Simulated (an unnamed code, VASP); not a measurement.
**Two plane-wave programs on InH**

```
In H
1.0
     0.00000    2.51510    2.51510
     2.51510    0.00000    2.51510
     2.51510    2.51510    0.00000
In H
1 1
Direct
  0.00000 0.00000 0.00000
  0.50000 0.50000 0.50000
```

The cell was built by a generator and needn't be a form met in nature.

Alike in both runs: functional PBE; k mesh 11 × 11 × 11; no spin polarisation.

The unnamed code relaxed the structure, and its values are those at the end. VASP's run is a single point on that final structure, the one shown.

|  | VASP | unnamed code |
| --- | --- | --- |
| version | VASP 6.6.1 | unnamed code |
| potentials or method | VASP PAW PBE potentials, release 64 (In_d, H) | PAW plane waves |
| plane-wave cutoff (eV) | 520 | 420 |
| occupations | fermi-dirac, width 0.1 eV | fermi-dirac |
| valence electrons in the cell | 14 | 14 |

The unnamed code gave:

- pressure (GPa): 0.0

Problem. What did VASP give for the same quantities?

Solution. Pressure (GPa): -0.1.

Cost of the runs:

|  | unnamed code | VASP |
| --- | --- | --- |
| wall time | 10 s | not given |
| run on | 2 threads | 1 core |
| processor | Arm Neoverse V1 | Intel Xeon 6975P-C (Granite Rapids) |
| launch command | `dft run input.yaml --threads 2 --pin off --max-ram 3584MiB --backend cpu --events-out ev --progress --plain --runs-dir out` | `mpirun -np 1 vasp_std > vasp.out` |

Each run was timed once on a host shared with other jobs, which can slow it. The unnamed code's time covers its whole relaxation, of 6 steps. The unnamed code was a development build. These times show the scale of the cost.
